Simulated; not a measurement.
A relaxed cell of Sn₆Ge is given with its symmetry left out. The cell was found from a structure generator's guess, not taken from experiment.

Level of theory: DFT PBE, scalar-relativistic, plane waves, PAW. Cutoff 420 eV, Γ-centred mesh, Gaussian smearing, no spin polarisation.

```yaml
crystal:
  lattice:
    - [6.12802, 0.00000, 0.00000]
    - [-3.06401, 5.30702, 0.00000]
    - [0.00000, 0.00000, 6.11713]
  atoms:
    - { symbol: Sn, position: [0.63478, 0.63478, 0.28652] }
    - { symbol: Sn, position: [0.00000, 0.63478, 0.71348] }
    - { symbol: Sn, position: [0.63478, 0.00000, 0.71348] }
    - { symbol: Sn, position: [0.36522, 0.36522, 0.71348] }
    - { symbol: Sn, position: [0.00000, 0.36522, 0.28652] }
    - { symbol: Sn, position: [0.36522, 0.00000, 0.28652] }
    - { symbol: Ge, position: [0.00000, 0.00000, 0.00000] }
```

Formation energies are uncorrected and refer to the elements' standard structures at the same level. The references include grey tin.

Task: Find its symmetry and describe it.

Result: P-31m (No. 162). Conventional cell: a = 6.128 Å, c = 6.117 Å. Sn has 1 Ge at 2.84 Å, 1 Sn at 3.09 Å and 6 Sn at 3.38–3.44 Å; around Ge lie 6 Sn at 2.84 Å.

Task: What is its formation energy per atom?

Result: +0.15 eV/atom. It can't be a ground state, since the elements alone are lower.

Task: Is it a metal?

Result: Yes, bands cross the Fermi level on the 6×6×6 mesh.

Task: From what recipe could a structure generator have reached it?

Result: One such recipe: species swapped into a database cell of Ti6O (P-31m, No. 162). Other recipes can lead to the same cell.

The last run used a 6×6×6 mesh for its 7-atom cell and Gaussian smearing of 0.10 eV. Symmetry constrained the relaxation, so the result can be a saddle point. Another cell of the same search, in R-3, lies 130 meV/atom lower, so this cell isn't the stable form at this level.

Run times: 3 of the runs behind this (PBE cell relaxation; inputs of 7 to 14 atoms) took 39 s to 2.3 min of wall time each, on 1 to 4 threads of Arm Neoverse V2. Launch command of the longest: `dft run input.yaml --threads 1 --pin off --max-ram 2560MiB --backend cpu --events-out ev --progress --plain --runs-dir out`. The hosts were shared, so the times are rough. The program was a development build.
